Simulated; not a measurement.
**GdTe (rocksalt structure)**

The computed numbers are results of PBE+U (U_eff = 6 eV on Gd 4f), scalar-relativistic (collinear spin) in a plane-wave PAW code at 420 eV, 8×8×4 k-mesh, Gaussian smearing of 0.05 eV. The datasets are the program's generated set soft_2.

```yaml
crystal:
  lattice:
    - [0.00000, 3.11902, 3.11902]
    - [3.11902, 0.00000, 3.11902]
    - [6.23803, 6.23803, 0.00000]
  atoms:
    - { symbol: Gd, position: [0.50000, 0.50000, 0.25000] }
    - { symbol: Te, position: [0.00000, 0.00000, 0.00000] }
    - { symbol: Gd, position: [0.50000, 0.50000, 0.75000] }
    - { symbol: Te, position: [0.00000, 0.00000, 0.50000] }
```

The cell was built from a prototype; rock salt is the usual structure of such lanthanide and actinide compounds.

Magnetic state: antiferromagnetic, site spin moments Gd 7.22, -7.22 μB.

The cell is relaxed to zero pressure at this level.

The cell has space group Fm-3m (read at 0.01 Å). In it the stress is 0.00, 0.00, 0.00, -0.04, -0.04, 0.04 GPa and the largest force component 0.000 eV/Å. Each change below starts from this cell, without further relaxation. Stress is in GPa, positive in compression, in the order xx, yy, zz, yz, xz, xy; energies are counted from the cell above and are free energies with the smearing's entropy, which match forces and stress in a metal.

**Question.** What happens when atom 2 (Te) is moved by 0.12 Å along x?

**Answer.** The energy changes by 43.7 meV per cell, and the force on it along the shift is -0.737 eV/Å (−F/u = 6.14 eV/Å²). Stress: 0.54, -0.01, -0.01, -0.05, -0.05, 0.05.
```tsv
atom	Fx (eV/Å)	Fy	Fz
Gd1	0.410	0.002	-0.002
Te2	-0.737	-0.020	0.020
Gd3	0.251	-0.002	0.002
Te4	0.076	0.020	-0.020
```
In a harmonic crystal the energy would rise by −½F·u = ½ × 6.14 × 0.12² eV = 44.2 meV, which matches.

**Question.** What stress follows from an engineering strain of 3 % in xx, atoms carried along?

**Answer.** -3.68, -0.45, -0.45, -0.06, -0.04, 0.04 GPa; the energy changes by 43.6 meV per cell.
The change of the stress over the strain gives a clamped-atom stiffness of about 123 GPa for this component, a secant value that lies under the elastic constant in tension and over it in compression, by several per cent for each per cent of strain.
In a harmonic crystal the energy would rise by V(½Cε² − σ₀ε), with σ₀ the stress of the unstrained cell, = 41.8 meV, close to the run's value; the rest has the sign of the anharmonic part, which a secant stiffness overstates.

These numbers lack spin–orbit coupling. The run wasn't fully tested for a lower electronic state. Site moments are of spin, integrated over atomic spheres.

Run times: 3 timed runs behind this (inputs of 4 atoms) took 41 to 96 s of wall time each, on 2 threads of Arm Neoverse V1. Launch command: `dft run input.yaml --threads 2 --pin off --max-ram 2662MiB --backend cpu --events-out ev --progress --plain --runs-dir out`. The hosts were shared, and the program was a development build.
